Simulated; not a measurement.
CsI built on the CsCl prototype, relaxed with r2SCAN. The symmetry is Pm-3m (No. 221, cubic); conventional cell a = 4.608 Å, 48.93 Å³ an atom. Cs has 8 I at 3.99 Å; I has 8 Cs at 3.99 Å.

The axes x, y and z are those of this cell:
```
CELL_PARAMETERS angstrom
4.60814 0.00000 0.00000
0.00000 4.60814 0.00000
0.00000 0.00000 4.60814
ATOMIC_POSITIONS crystal
Cs 0.00000 0.00000 0.00000
I 0.50000 0.50000 0.50000
```

Unstrained: The PBE gap is indirect, 3.802 eV (M to Γ), below the direct gap of 3.891 eV at Γ. r2SCAN gives an indirect gap of 4.517 eV, from M to Γ; the least direct gap is 4.607 eV at Γ. HSE06 gives an indirect gap of 4.794 eV, from M to Γ; the least direct gap is 4.891 eV at Γ. Meshes: PBE 6×6×6, r2SCAN 6×6×6, HSE06 4×4×4. Strains are changes of length per length, and xy shears are angles. After each strain the atoms were relaxed again with r2SCAN within the symmetry that the strain leaves, so tilts or polar shifts that break it weren't tested; points keep the names that they have in the unstrained zone. The values are computed, spin-unpolarised, and not measurements.

Task: Estimate what xy shear, engineering strain (angle) +5.73 % does to the gap.

Result: PBE: the gap goes from 3.802 to 3.804 eV (+0.002 eV). r2SCAN: the gap goes from 4.517 to 4.516 eV (-0.001 eV). The r2SCAN energy rises by 3.4 meV an atom.

Task: Apply uniaxial -0.85 % along z, other directions held. How far does the gap move, against the unstrained cell?

Result: PBE: the gap goes from 3.802 to 3.804 eV (+0.002 eV). r2SCAN: the gap goes from 4.517 to 4.519 eV (+0.002 eV). HSE06: the gap goes from 4.794 to 4.797 eV (+0.003 eV). The r2SCAN energy rises by 0.3 meV an atom.

No spin-orbit coupling is included; it can move band edges with weight on the heavy atoms by tenths of an eV.

The meshes of the hybrids are coarse, so their gaps aren't converged to the digits shown.

Wall-clock times with 2 atoms in the input: PBE band structure, 2 s on 2 threads; PBE relaxation, 4.2 s on 2 threads; PBE single point (2 runs), 5.5 to 5.9 s each on 4 threads; r2SCAN relaxation, 9.3 s on 2 threads; r2SCAN single point (3 runs), 3.3 to 12 s each on 2 to 4 threads; HSE06 single point (2 runs), 34 s to 2.8 min each on 2 to 4 threads. The processor wasn't recorded. The times give a sense of scale, and aren't a controlled comparison. The program was a development build.
